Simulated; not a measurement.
Hf, fcc: geometry optimisation

Method: DFT, BLYP, plane waves (420 eV) with PAW, scalar-relativistic. The PAW files were generated under PBE, with cores re-solved for the functional.

k-point mesh 12×12×12, Fermi-Dirac smearing 0.1 eV, no spin polarisation. Cell and atoms relax.

Starting structure:

```
CELL_PARAMETERS angstrom
0.00000 2.23672 2.23672
2.23672 0.00000 2.23672
2.23672 2.23672 0.00000
ATOMIC_POSITIONS crystal
Hf 0.00000 0.00000 0.00000
```

Task: The pressure at the start is 3.5 GPa. By how much does the volume change?

Result: From 22.38 to 23.17 Å³ per atom, 3.5 %. The final cell has a = 4.526 Å.

Task: How much energy does the relaxation gain?

Result: 8.5 meV per atom.

Path of the relaxation (the plane waves are chosen anew near the end, which can shift the energy a little):

```
step  E − E(final) (meV/atom)  V (Å³/atom)  P (GPa)  max force (eV/Å)
   0                     8.49       22.380     3.53             0.000
   1                     0.16       23.183    -0.05             0.000
   2                     0.16       23.171     0.00             0.000
   3                     0.00       23.171     0.00             0.000
```

Run time: the BLYP relaxation behind this took 3.2 s of wall time on 2 threads (processor not recorded). The program was a development build.
